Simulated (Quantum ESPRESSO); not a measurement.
# ZrGe (P4/nmm) in Quantum ESPRESSO: reference runs

How does ZrGe come out in PBE? The cell is run as given.

Everything below comes from runs of Quantum ESPRESSO 7.5. Logs are shortened: lines on timing, memory, paths and dates and some standing lists are left out, and cuts for length are marked.

## Step 1: The structure

The structure is tetragonal, space group P4/nmm (No. 129). The conventional cell has a = 3.662 Å, b = 3.662 Å, c = 5.443 Å, α = 90.00°, β = 90.00°, γ = 90.00°. Zr (site symmetry 4mm) has 4 Ge at 2.38 Å as nearest neighbours. Ge (site symmetry -4m2) has 4 Zr at 2.38 Å and 4 Ge at 2.59 Å as nearest neighbours.

The cell was built by a generator and needn't be a form met in nature.

## Step 2: Single point, PBE

pw.in reads:

```
&CONTROL
  calculation = 'scf'
  prefix = 'pwscf'
  outdir = './tmp'
  pseudo_dir = './pseudo'
  tprnfor = .true.
  tstress = .true.
  disk_io = 'nowf'
/
&SYSTEM
  ibrav = 0
  nat = 4
  ntyp = 2
  ecutwfc = 55
  ecutrho = 440
  nbnd = 36
  occupations = 'smearing'
  smearing = 'fd'
  degauss = 0.00367493
/
&ELECTRONS
  conv_thr = 8d-10
  electron_maxstep = 120
  mixing_beta = 0.5
/
ATOMIC_SPECIES
Zr    91.2240 Zr_pbe_v1.uspp.F.UPF
Ge    72.6300 ge_pbe_v1.4.uspp.F.UPF
CELL_PARAMETERS angstrom
   3.6622110700    0.0000000000    0.0000000000
   0.0000000000    3.6622110700    0.0000000000
   0.0000000000    0.0000000000    5.4427980400
ATOMIC_POSITIONS crystal
Zr     0.0000000000    0.5000000000    0.7208167300
Zr     0.5000000000    0.0000000000    0.2791832700
Ge     0.0000000000    0.0000000000    0.0000000000
Ge     0.5000000000    0.5000000000    0.0000000000
K_POINTS automatic
7 7 5 0 0 0
```

Potentials or basis: SSSP 1.3 efficiency PBE.

The run is started by

```console
> OMP_NUM_THREADS=1 pw.x -in pw.in > pw.out
```

pw.out:

```text
This program is part of the open-source Quantum ESPRESSO suite
     for quantum simulation of materials; please cite
         "P. Giannozzi et al., J. Phys.:Condens. Matter 21 395502 (2009);
         "P. Giannozzi et al., J. Phys.:Condens. Matter 29 465901 (2017);
         "P. Giannozzi et al., J. Chem. Phys. 152 154105 (2020);
     in publications or presentations arising from this work. More details at

     Message from routine setup:
     using ibrav=0 with symmetry is DISCOURAGED, use correct ibrav instead

     G-vector sticks info
     --------------------
     sticks:   dense  smooth     PW     G-vecs:    dense   smooth      PW
     Sum        1685     845    241                76833    27205    4275

     Using Slab Decomposition

     bravais-lattice index     =            0
     lattice parameter (alat)  =       6.9206  a.u.
     unit-cell volume          =     492.6127 (a.u.)^3
     number of atoms/cell      =            4
     number of atomic types    =            2
     number of electrons       =        52.00
     number of Kohn-Sham states=           36
     kinetic-energy cutoff     =      55.0000  Ry
     charge density cutoff     =     440.0000  Ry
     scf convergence threshold =      8.0E-10
     mixing beta               =       0.5000
     number of iterations used =            8  plain     mixing
     Exchange-correlation=  SLA  PW   PBX  PBC
                           (   1   4   3   4   0   0   0)

     celldm(1)=   6.920576  celldm(2)=   0.000000  celldm(3)=   0.000000
     celldm(4)=   0.000000  celldm(5)=   0.000000  celldm(6)=   0.000000

     crystal axes: (cart. coord. in units of alat)
               a(1) = (   1.000000   0.000000   0.000000 )
               a(2) = (   0.000000   1.000000   0.000000 )
               a(3) = (   0.000000   0.000000   1.486205 )

     reciprocal axes: (cart. coord. in units 2 pi/alat)
               b(1) = (  1.000000  0.000000  0.000000 )
               b(2) = (  0.000000  1.000000  0.000000 )
               b(3) = (  0.000000  0.000000  0.672854 )

     PseudoPot. # 1 for Zr read from file:
     Zr_pbe_v1.uspp.F.UPF
     Pseudo is Ultrasoft + core correction, Zval = 12.0
     Generated by new atomic code, or converted to UPF format
     Using radial grid of  887 points,  6 beta functions with:
                l(1) =   0
                l(2) =   0
                l(3) =   1
                l(4) =   1
                l(5) =   2
                l(6) =   2
     Q(r) pseudized with  6 coefficients,  rinner =    1.200   1.200   1.200
                                                       1.200   1.200

     PseudoPot. # 2 for Ge read from file:
     ge_pbe_v1.4.uspp.F.UPF
     Pseudo is Ultrasoft + core correction, Zval = 14.0
     Generated by new atomic code, or converted to UPF format
     Using radial grid of  873 points,  6 beta functions with:
                l(1) =   0
                l(2) =   0
                l(3) =   1
                l(4) =   1
                l(5) =   2
                l(6) =   2
     Q(r) pseudized with  8 coefficients,  rinner =    1.400   1.400   1.400
                                                       1.400   1.400

     atomic species   valence    mass     pseudopotential
     Zr               12.00    91.22400     Zr( 1.00)
     Ge               14.00    72.63000     Ge( 1.00)

     16 Sym. Ops., with inversion, found ( 8 have fractional translation)

   Cartesian axes

     site n.     atom                  positions (alat units)
         1        Zr     tau(   1) = (   0.0000000   0.5000000   1.0712818  )
         2        Zr     tau(   2) = (   0.5000000   0.0000000   0.4149237  )
         3        Ge     tau(   3) = (   0.0000000   0.0000000   0.0000000  )
         4        Ge     tau(   4) = (   0.5000000   0.5000000   0.0000000  )

     number of k points=    30  Fermi-Dirac smearing, width (Ry)=  0.0037
                       cart. coord. in units 2pi/alat
        k(    1) = (   0.0000000   0.0000000   0.0000000), wk =   0.0081633
        k(    2) = (   0.0000000   0.0000000   0.1345709), wk =   0.0163265
        k(    3) = (   0.0000000   0.0000000   0.2691418), wk =   0.0163265
        k(    4) = (   0.0000000   0.1428571   0.0000000), wk =   0.0326531
        k(    5) = (   0.0000000   0.1428571   0.1345709), wk =   0.0653061
        k(    6) = (   0.0000000   0.1428571   0.2691418), wk =   0.0653061
[... 22 lines left out ...]
        k(   29) = (   0.4285714   0.4285714   0.1345709), wk =   0.0653061
        k(   30) = (   0.4285714   0.4285714   0.2691418), wk =   0.0653061

     Dense  grid:    76833 G-vectors     FFT dimensions: (  48,  48,  72)

     Smooth grid:    27205 G-vectors     FFT dimensions: (  36,  36,  50)

     Check: negative core charge=   -0.000001

     Initial potential from superposition of free atoms

     starting charge      51.9940, renormalised to      52.0000

     negative rho (up, down):  1.218E-01 0.000E+00
     Starting wfcs are   44 randomized atomic wfcs

     Self-consistent Calculation

     iteration #  1     ecut=    55.00 Ry     beta= 0.50
     Davidson diagonalization with overlap
     ethr =  1.00E-02,  avg # of iterations =  3.2

     Threshold (ethr) on eigenvalues was too large:
     Diagonalizing with lowered threshold

     Davidson diagonalization with overlap
     ethr =  5.23E-04,  avg # of iterations =  1.4

     negative rho (up, down):  1.222E-01 0.000E+00

     total energy              =    -625.10430892 Ry
     estimated scf accuracy    <       0.28234775 Ry

     iteration #  2     ecut=    55.00 Ry     beta= 0.50
     Davidson diagonalization with overlap
     ethr =  5.43E-04,  avg # of iterations =  2.8
[... 60 lines left out ...]
     iteration #  9     ecut=    55.00 Ry     beta= 0.50
     Davidson diagonalization with overlap
     ethr =  2.40E-11,  avg # of iterations =  2.0

     negative rho (up, down):  1.228E-01 0.000E+00

     End of self-consistent calculation

          k = 0.0000 0.0000 0.0000 (  3397 PWs)   bands (ev):

   -33.8092 -33.7712 -12.4264 -12.2503 -12.0774 -12.0774 -12.0597 -12.0597
   -10.2002  -9.9367  -9.8409  -9.8392  -9.7637  -9.7545  -9.7545  -9.7128
    -9.7128  -9.6888   2.3832   8.8616   9.8142  10.4325  10.4325  12.4166
    13.0231  16.3817  16.3817  16.4349  16.4729  16.5678  17.6571  18.1928
    18.3537  18.3537  21.6557  22.0180

          k = 0.0000 0.0000 0.1346 (  3384 PWs)   bands (ev):
[... 225 lines left out ...]
   -33.7700 -33.7691 -12.2962 -12.2860 -12.1954 -12.1891 -12.1354 -12.1348
   -10.0557 -10.0363  -9.8924  -9.8921  -9.8378  -9.8235  -9.8125  -9.7927
    -9.6957  -9.6910   5.5317   6.0173   8.6525   9.1495  13.4506  13.4886
    13.7774  14.2222  14.5787  14.9020  16.9486  17.8249  17.9535  18.5890
    20.1840  20.2148  22.2745  22.5871

     the Fermi energy is    14.6812 ev

!    total energy              =    -625.21195774 Ry
     estimated scf accuracy    <          5.9E-10 Ry
     smearing contrib. (-TS)   =      -0.00213041 Ry
     internal energy E=F+TS    =    -625.20982733 Ry

     The total energy is F=E-TS. E is the sum of the following terms:
     one-electron contribution =    -344.97654335 Ry
     hartree contribution      =     215.13635665 Ry
     xc contribution           =    -153.17262611 Ry
     ewald contribution        =    -342.19701452 Ry

     convergence has been achieved in   9 iterations

     negative rho (up, down):  1.228E-01 0.000E+00

     Forces acting on atoms (cartesian axes, Ry/au):

     atom    1 type  1   force =     0.00000000    0.00000000   -0.35169629
     atom    2 type  1   force =     0.00000000    0.00000000    0.35169629
     atom    3 type  2   force =     0.00000000    0.00000000    0.00000000
     atom    4 type  2   force =     0.00000000    0.00000000    0.00000000

     Total force =     0.497374     Total SCF correction =     0.000088

     Computing stress (Cartesian axis) and pressure

     negative rho (up, down):  1.228E-01 0.000E+00
          total   stress  (Ry/bohr**3)                   (kbar)     P=      520.86
   0.00342934   0.00000000   0.00000000          504.47        0.00        0.00
   0.00000000   0.00342934   0.00000000            0.00      504.47        0.00
   0.00000000   0.00000000   0.00376356            0.00        0.00      553.64

=------------------------------------------------------------------------------=
   JOB DONE.
=------------------------------------------------------------------------------=
```

Run time: 43 s. Hardware: 1 thread of Intel Xeon Platinum 8488C (Sapphire Rapids), shared host; peak memory 0.36 GiB.

What came out:

| Property | Result |
| --- | --- |
| Free energy | -8506.4420 eV |
| Pressure | 52.1 GPa |
| Largest force | 9.042 eV/Å |
| Band gap on the k mesh | none (metal or under the smearing width) |

Forces in eV/Å, atoms in the order of the input:
```
Zr   0.000  0.000 -9.042
Zr   0.000  0.000  9.042
Ge   0.000  0.000  0.000
Ge   0.000  0.000  0.000
```

Caveat: the pressure on the cell as given is tens of GPa; forces of over 1 eV/Å show positions far from the minimum, so gaps and moduli don't describe the material at rest.
